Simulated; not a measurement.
Level of theory: DFT PBE, scalar-relativistic, plane waves, PAW, and for the lanthanide a 4f-in-core norm-conserving potential. Settings: cutoff 690 eV, Γ-centred meshes spaced at most about 0.3 Å⁻¹, and about 0.25 Å⁻¹ or finer for metals (2π included), Gaussian smearing. No spin polarisation.

These are static total energies at zero pressure.

Two relaxed structures of Na3SmF:

1.

```cif
data_structure
_symmetry_space_group_name_H-M 'Pm-3m'
_symmetry_Int_Tables_number 221
_cell_length_a 5.0888
_cell_length_b 5.0888
_cell_length_c 5.0888
_cell_angle_alpha 90.000
_cell_angle_beta 90.000
_cell_angle_gamma 90.000
_cell_volume 131.78
loop_
_atom_site_label
_atom_site_type_symbol
_atom_site_symmetry_multiplicity
_atom_site_Wyckoff_symbol
_atom_site_fract_x
_atom_site_fract_y
_atom_site_fract_z
_atom_site_occupancy
Na1 Na 3 c 0.00000 0.50000 0.50000 1
Sm1 Sm 1 a 0.00000 0.00000 0.00000 1
F1 F 1 b 0.50000 0.50000 0.50000 1
```

2.

```cif
data_structure
_symmetry_space_group_name_H-M 'Pm-3m'
_symmetry_Int_Tables_number 221
_cell_length_a 6.8604
_cell_length_b 6.8604
_cell_length_c 6.8604
_cell_angle_alpha 90.000
_cell_angle_beta 90.000
_cell_angle_gamma 90.000
_cell_volume 322.88
loop_
_atom_site_label
_atom_site_type_symbol
_atom_site_symmetry_multiplicity
_atom_site_Wyckoff_symbol
_atom_site_fract_x
_atom_site_fract_y
_atom_site_fract_z
_atom_site_occupancy
Na1 Na 3 c 0.50000 0.00000 0.50000 1
Sm1 Sm 1 b 0.50000 0.50000 0.50000 1
F1 F 1 a 0.00000 0.00000 0.00000 1
```

**Question.** Which arrangement of the elements on these sites is preferred, and by what margin?

**Answer.** Cell 1 is lower, by 1.07 eV/atom. The two share one framework of sites and differ in which element sits where. Cell 1 has the antiperovskite type, space group Pm-3m (No. 221), 26.4 Å³/atom and no gap on its mesh; cell 2 has the antiperovskite type, space group Pm-3m (No. 221), 64.6 Å³/atom and no gap. Counting Na or Sm atoms around F (for each partner element, those within 1.25 times its shortest distance or 1.15 times the sum of covalent radii, where it is the nearest in units of that sum or under 1.3; the shortest distance is added where it exceeds 1.18 times the sum of covalent radii), cell 1 has F 6 and cell 2 has F 12 from 4.9 Å. The denser one is the lower, and pressure would at first widen the difference. Both come from invented guesses.

The lanthanide is trivalent by construction, without f bands, f moments or other valences.
